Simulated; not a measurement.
MgBeCuPd single point

input.yaml

```yaml
crystal:
  lattice:
    - [3.051984, 0.076088, -0.028777]
    - [0.076088, 2.878954, 0.029831]
    - [-0.067985, 0.070475, 6.931834]
  atoms:
    - { symbol: Mg, position: [0.064793, 0.826504, 0.136959] }
    - { symbol: Pd, position: [0.402471, 0.457238, 0.402013] }
    - { symbol: Be, position: [0.982633, 0.498748, 0.667392] }
    - { symbol: Cu, position: [0.421096, 0.966208, 0.846413] }
kpoints:
  mp_grid: { grid: [6, 6, 3], shift: [0.0, 0.5, 0.5] }
magnetization:
  spin_polarized: false
scf:
  occupations: { method: gaussian, width: 0.2292 }
  lower_state_search: "off"
  max_iter: 200
hamiltonian:
  pseudopotentials: { kind: paw }
  xc: r2scan
basis:
  ecutwfc: 500
  fft_grid_basis: typed
output:
  forces: true
  stress: true
  eigenvalues: true
  bader: true
  populations: true
  elf: true
  write_potential: true
  volumetric_format: npy
  dos:
    e_range: [-12, 8]
    de: 0.05
    projected: { site_lists: { Be: [Be], Cu: [Cu], Mg: [Mg], Pd: [Pd] } }
checkpoint:
  read: saved_state
```

The run starts from an earlier solution of this cell. 

Output (shortened):

```
Pseudopotentials: kind: paw
Pseudopotential: Mg, paw, valence charge 10, recommended cutoff 500 eV (meta_gga), Mg.paw
Pseudopotential: Pd, paw, valence charge 18, recommended cutoff 500 eV (meta_gga), Pd.paw
Pseudopotential: Be, paw, valence charge 2, recommended cutoff 500 eV (meta_gga), Be.paw
Pseudopotential: Cu, paw, valence charge 19, recommended cutoff 500 eV (meta_gga), Cu.paw
Functional definition: r2SCAN
  exchange = r2scan_x(k0 = k0, k1 = k1, a1 = a1)
  correlation = r2scan_c
Crystal: 4 atoms, lattice volume = 60.854 Å³
Basis set: ecut = 500 eV, 1553 PW (Γ), exchange–correlation on 96×96×216 points (64 copies of the dense FFT grid, shifted against one another)
Bands: 30, of which v1, the nominal top of the filled ones, is band 25 counted from 1 (24 counted from 0)
Symmetry: 1 space group operations
Space group: P1 (ITA 1), of the structure as read, at distance tolerance 3.9e-5 Å
k-points: 54 of 108 (time reversal used)
Initial density: read from a saved state, or passed on in memory by an earlier SCF of this step, an earlier step, the calling program or the single point that the run made first
Functional: x = r2scan, c = r2scan; τ floored in thin density (d = 2e-4 eV/Å³)
SCF iter   1: F=-15636.0423 eV  Δρ=1.17e-3  dr2=4.59e-4  dr2_τ=4.50e-3
SCF iter   2: F=-15636.0438 eV  Δρ=8.16e-4  dr2=2.11e-4  dr2_τ=2.81e-5
SCF iter   3: F=-15636.0439 eV  Δρ=4.77e-4  dr2=7.15e-5  dr2_τ=8.51e-6
SCF iter   4: F=-15636.0439 eV  Δρ=2.98e-4  dr2=4.30e-5  dr2_τ=3.04e-6
SCF iter   5: F=-15636.0439 eV  Δρ=1.38e-4  dr2=9.78e-6  dr2_τ=4.72e-7
SCF iter   6: F=-15636.0439 eV  Δρ=3.37e-5  dr2=7.81e-7  dr2_τ=2.03e-8
SCF iter   7: F=-15636.0439 eV  Δρ=1.93e-5  dr2=2.13e-7  dr2_τ=2.66e-9
SCF iter   8: F=-15636.0439 eV  Δρ=5.98e-6  dr2=3.04e-8  dr2_τ=8.73e-10
Free energy (F): -15636.0439 eV
Harris-Foulkes:  -15636.0439 eV  (|F-HF|=2.85e-9)
Internal energy: -15636.0007 eV  (E = F + TS)
E sigma→0 (E₀):  -15636.0223 eV
Entropy (-TS):   -0.0433 eV (-10.818 meV/atom)
Fermi energy:    10.9209 eV
--- Per-component energies (eV) ---
  E_band       = -1123.0239
  E_kinetic    = 907.9610
  E_local      = -9139.3058  (includes V_loc(G=0)·N_el)
  E_nonlocal   = 712.1188
  E_hartree    = 3833.1293
  E_xc         = -287.7619
  E_vxc        = -417.2661  (∫ρ·V_xc dr)
  E_paw        = -5807.2086  (= ΣΔE_a)
  E_vpaw       = -883.4141  (= ΣTr[D̂ρ^β])
  E_aug_tail   = 0.0003  (compensation charges beyond the density's cutoff)
  E_vtau       = 30.6261  (kinetic-family band-sum trace: ∫τ·v_τ [+ j·A + Jᵃ·Aᵃ] dr)
  E_ewald      = -5854.1422
  E_core_change = -0.7914  (= ΣΔE_core)
  E_smearing   = -0.0433  (= −TS)
--- Stress (GPa, compression-positive) ---
       -7.2326      -2.0785       2.1212
       -2.0785      -5.3568      -6.7015
        2.1212      -6.7015       1.1281
  P = ⅓ Tr σ = -3.8204 GPa (-38.204 kbar)
--- Bader charges: 4 sites ---
  site symbol  charge [e]  shift [e]
     0     Mg      1.4740     0.0013
     1     Pd     -1.4155     0.0013
     2     Be      1.2528     0.0012
     3     Cu     -1.3112     0.0012
```

Origin: two films stacked, so it need not be a known compound. Caveats: the k mesh is coarse if the cell is a metal; atoms or cell far from equilibrium; wide smearing.

The run behind this (4 atoms in its input) took 1.9 min on one thread (processor not recorded). The program was a development build.
